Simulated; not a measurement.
N started on a S site next to S started in the widest void in zincblende ZnS, 65 atoms, charge 0

All numbers come from an electronic-structure code (PAW, plane waves, no spin–orbit coupling) at the single k point (¼, ¼, ¼) without its symmetry partners. The atoms were relaxed with PBEsol in a fixed cell; other functionals are single points on those atoms unless said otherwise. The valence top and gap of the host come from its small cell on a dense mesh, with the band extrema sought between the mesh points, lined up by the mean potential, PBEsol gap 2.09 eV, HSE06 gap 3.46 eV, r²SCAN gap 2.79 eV.

Cell: a = 10.713 Å, b = 10.713 Å, c = 10.713 Å, α = 90.00°, β = 90.00°, γ = 90.00°.

Nearest atoms after relaxation, from the placed atom (for vacancies from the middle of the vacant sites): S at 1.65 Å, Zn at 1.94 Å, Zn at 1.96 Å, Zn at 3.21 Å, Zn at 3.23 Å, S at 3.31 Å, S at 3.32 Å, S at 3.33 Å.

Chemical potentials μ are those of reference phases of the elements at zero temperature by the same functional (the usual solids, diamond for C, grey Sn, and the molecules H2, N2, O2, F2, Cl2, Br2 and S8).

```csv
functional,E(defect) − E(host) − Σ nμ + q·E_VBM (eV),monopole (eV),alignment (eV),formation energy at E_F = VBM (eV),moment (μB),"wall time, shared host"
PBEsol,3.57,0.00,0.00,3.57,1.0,27 s on NVIDIA GB300 (relaxation)
HSE06,4.15,0.00,0.00,4.15,1.0,80 s on NVIDIA GB300
r²SCAN,3.86,0.00,0.00,3.86,1.0,11 s on NVIDIA GB300
```

HSE06 one-electron levels near the gap (the ten most localised at most), from the host's valence top:

```tsv
level (eV)	spin	filling	atoms sharing it	element of the atom with most weight
-0.20	up	1.00	45.2	spread
-0.15	up	1.00	46.2	spread
-0.15	down	1.00	46.3	spread
-0.13	down	1.00	47.2	spread
0.14	up	1.00	9.6	S
0.63	up	1.00	4.3	S
0.79	down	1.00	4.4	S
2.59	down	0.00	3.1	N
```

r²SCAN one-electron levels near the gap (the ten most localised at most), from the host's valence top:

| level (eV) | spin | filling | atoms sharing it | element of the atom with most weight |
| --- | --- | --- | --- | --- |
| -0.17 | up | 1.00 | 48.0 | spread |
| -0.14 | up | 1.00 | 48.5 | spread |
| -0.13 | down | 1.00 | 48.6 | spread |
| -0.12 | down | 1.00 | 49.4 | spread |
| 0.20 | up | 1.00 | 8.3 | N |
| 0.70 | up | 1.00 | 4.4 | S |
| 0.86 | down | 1.00 | 4.5 | S |
| 1.77 | down | 0.00 | 3.3 | N |

All elements are taken at their own reference at once; growth conditions shift these energies, within the limits that competing phases set.

One k point and a cell of this size can leave errors of several tenths of an eV in such numbers.
